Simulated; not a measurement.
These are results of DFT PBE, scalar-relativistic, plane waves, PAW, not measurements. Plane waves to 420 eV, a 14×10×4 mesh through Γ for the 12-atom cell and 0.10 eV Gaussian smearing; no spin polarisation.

Energies over the elements count from the elements' standard structures at the same level (N₂ as a molecule), with no fitted energy shifts.

Q: Find a candidate orthorhombic metal made of Al, N and Ti, with a formation energy near −1.20 eV/atom and a density near 4.25 g/cm³, in a cell of 12 atoms.

A: TiAl5N6, space group Pmmm (No. 47). Ti has 6 N at 2.06–2.14 Å, 2 Ti at 2.89 Å and 10 Al at 2.93–2.95 Å; around Al on a site of symmetry mm2 lie 6 N at 2.03–2.09 Å, 8 Al at 2.88–3.02 Å and 4 Ti at 2.93 Å; Al on a second site of symmetry mm2 has 6 N at 2.00–2.06 Å, 11 Al at 2.87–2.90 Å and 1 Ti at 2.95 Å; N on a site of symmetry mm2 is surrounded by 6 Al at 2.03–2.06 Å; 4 more sites not described.

```
CELL_PARAMETERS angstrom
2.88870 0.00000 0.00000
0.00000 4.11173 0.00000
0.00000 0.00000 8.77832
ATOMIC_POSITIONS crystal
Ti 0.00000 0.00000 0.00000
Al 0.50000 0.50000 0.17182
Al 0.00000 0.00000 0.33646
Al 0.50000 0.50000 0.50000
Al 0.00000 0.00000 0.66354
Al 0.50000 0.50000 0.82818
N 0.00000 0.50000 0.33494
N 0.50000 0.00000 0.50000
N 0.00000 0.50000 0.66506
N 0.50000 0.00000 0.82087
N 0.00000 0.50000 0.00000
N 0.50000 0.00000 0.17913
```

- Volume per atom: 8.69 Å³
- Density: 4.25 g/cm³
- Energy over the elements: −1.20 eV/atom
- Gap on the 14×10×4 mesh of the 12-atom cell: 0 eV (a metal)

The structure comes from a generated guess, relaxed at this level; another structure or a mixture of phases may lie lower. The answer needn't be unique; the calculation gave this one.

Symmetry constrained the relaxation, so the result can be a saddle point. Another cell of TiAl5N6 relaxed alike, in P4/mmm, lies 22 meV/atom lower, so this cell isn't the stable form at this level.

Wall times with 12 atoms in the input, where recorded: PBE single point, 50 s; PBE cell relaxation (3 runs), 3.1 to 4.5 min each. They ran on one thread of Arm Neoverse V2. Launch command: `dft run input.yaml --threads 1 --pin off --max-ram 2560MiB --backend cpu --events-out ev --progress --plain --runs-dir out`. Each time covers all that its run computed. The hosts were shared with other jobs. The program was a development build.
